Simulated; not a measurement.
# GeF2: the cell at several levels of theory

The task here is to estimate one member of a computed series from the others.

Code: an electronic-structure code. PAW datasets, plane waves, zero pressure. Simulation only: spin-unpolarised, and no claim that this is the phase found in nature.

## The cell

In-plane lattice: a = 2.164 Å, b = 2.164 Å, γ = 120.0°; thickness between the outer nuclei 2.11 Å. Near Ge stand 6 F at 1.64 Å; near F stand 3 Ge at 1.64 Å.

The structure in full:

```
Ge F
1.0
     2.16432    0.00000    0.00000
    -1.08216    1.87436    0.00000
     0.00000    0.00000   18.00000
Ge F
1 2
Cartesian
  0.0000 1.2496 9.0000
  1.0822 0.6248 10.0566
  1.0822 0.6248 7.9434
```
Periodic in the plane only; c spans the vacuum.

The first run:

Input file input.yaml:

```yaml
crystal:
  lattice:
    - [2.16432003, 0.0, 0.0]
    - [-1.082160015, 1.8743561279, 0.0]
    - [0.0, 0.0, 18.0]
  atoms:
    - { symbol: Ge, position: [0.3333333333, 0.6666666667, 0.5] }
    - { symbol: F, position: [0.6666666667, 0.3333333333, 0.5586998433] }
    - { symbol: F, position: [0.6666666667, 0.3333333333, 0.4413001567] }
  periodic: [true, true, false]
kpoints:
  mp_grid: { grid: [12, 12, 1] }
hamiltonian:
  xc: pbe
scf:
  occupations: { method: fermi_dirac, width: 0.02 }
relax:
  f_tol: 0.005
  cell: {}
```

Among the steps run: Relaxing with PBE; Relaxing with r2SCAN; Relaxation with PBEsol; LDA: cell and atoms; Relaxation with HSE06.

One table of the session follows, with a row left open; its other results are not shown here.

| level | a (Å) | area (Å²/atom) |
| --- | --- | --- |
| PBE | 3.372 | 3.283 |
| r2SCAN | 3.332 | 3.205 |
| PBEsol | 3.311 | 3.164 |
| LDA | ? | ? |
| HSE06 | 3.356 | 3.251 |

**Question.** Estimate the row for LDA.

As computed: a (Å): 3.272; area (Å²/atom): 3.090. In the column «a (Å)» it is the lowest.

From the start to the first minimum the area moved by +142.8 %. The area runs from LDA (least) to PBE (most), a spread of 6.3 %, or 3.1 % in length if all axes shared it alike. The meshes differ: PBE 12×12×1, r2SCAN 12×12×1, PBEsol 12×12×1, LDA 12×12×1, HSE06 6×6×1.

Limits of these values: Warnings in the runs' records: band table not solved further, slab cell height set.

Wall-clock times with 3 atoms in the input: PBEsol relaxation, 21 s; LDA relaxation, 21 s; r2SCAN relaxation, 27 s; PBE relaxation, 58 s; HSE06 relaxation, 2.5 min. They ran on one NVIDIA H100 GPU, with 2 threads of AMD EPYC 7R13 (Zen 3). Each time covers all that its run computed. The hosts were shared with other jobs. The program was a development build.
